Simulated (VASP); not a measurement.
TcS2:

```
CELL_PARAMETERS angstrom
1.83292 1.05823 5.54160
-1.83292 1.05823 5.54160
0.00000 -2.11647 5.54160
ATOMIC_POSITIONS crystal
Tc 0.00000 0.00000 0.00000
S 0.25200 0.25200 0.25200
S 0.74800 0.74800 0.74800
```

The cell was built by a generator and needn't be a form met in nature.

Base run:

```yaml
Program: VASP 6.6.1
Functional: LDA
Potentials_or_basis: VASP PAW LDA potentials, release 64 (Tc_pv, S)
Cutoff: 520 eV
k_mesh: 6 × 6 × 6
Occupations: gaussian, width 0.05 eV
Spin: collinear spin, ferromagnetic start
Starting_moments: "[0.5, 0.0, 0.0] μB"
Hubbard_terms: Tc d U = 6 eV
```

Its results: band gap on the k mesh 0.62 eV, indirect (least direct gap 1.17 eV); pressure -7.8 GPa; net moment 3.00 μB per cell; site moments Tc +3.11; S -0.08 μB; largest force 0.710 eV/Å.

Question: The run is repeated on the same cell with these changes: hubbard terms from Tc d U = 6 eV to Tc d U = 7 eV. What comes out?

Answer: Band gap on the k mesh 0.77 eV, indirect (least direct gap 1.25 eV); pressure -6.7 GPa; net moment 3.00 μB per cell; site moments Tc +3.25; S -0.12 μB; largest force 0.595 eV/Å.

A k mesh can miss the band edges.

Cost: of two timed runs behind this (LDA+U single point; inputs of 3 atoms), the shorter needed 3.8 min of wall time and the longer 5.6 min, on one MPI rank of Intel Xeon Platinum 8375C (Ice Lake). Launch command: `mpirun -np 1 vasp_std > vasp.out`. The hosts were shared with other jobs.
